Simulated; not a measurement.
Property card for Ga2O3

All numbers below come from DFT PBE, scalar-relativistic, plane waves, PAW.

Cutoff 420 eV; k points 12×12×12 on the computed 5-atom cell (Γ-centred); Gaussian smearing, width 0.10 eV; no spin polarisation.

The structure is relaxed at this level of theory with its symmetry kept, and needn't be the ground state of this composition.

Space group I4/mmm (No. 139), tetragonal, a = 4.337 Å, c = 7.033 Å. Around Ga lie 2 O at 1.76 Å and 2 O at 2.17 Å; O on a site of symmetry 4/mmm has 4 Ga at 2.17 Å and 8 O at 2.79 Å; O on a site of symmetry -4m2 is surrounded by 2 Ga at 1.76 Å and 4 O at 2.79 Å.

| Quantity | Value |
| --- | --- |
| Volume per atom | 13.23 Å³ |
| Formation energy from the elements' standard states (uncorrected) | -0.835 eV/atom |
| Kohn–Sham band gap | none (metal) |
| Density of states at the Fermi level | 0.3 states/eV per cell |
| Orbital (Löwdin) character within 0.5 eV of the Fermi level | O 2p 92 % |
| Bader charge by site (e) | Ga (2 in the cell) 1.69, O (1 in the cell) -1.14, O (2 in the cell) -1.12 |

Another cell of Ga2O3 relaxed alike, in R3m, lies 0.91 eV/atom lower, so this cell isn't the stable form at this level.

The cell was found from a structure generator's guess, not taken from experiment. Löwdin shares on free-atom orbitals overweight diffuse shells.

Wall times with 5 atoms in the input, where recorded: PBE cell relaxation (2 runs), 53 to 57 s each; PBE single point, 2.5 min. They ran on one thread of Intel Xeon Platinum 8259CL (Skylake/Cascade Lake) or Intel Xeon Platinum 8488C (Sapphire Rapids). This isn't a like-for-like benchmark. The hosts were shared with other jobs. The program was a development build.
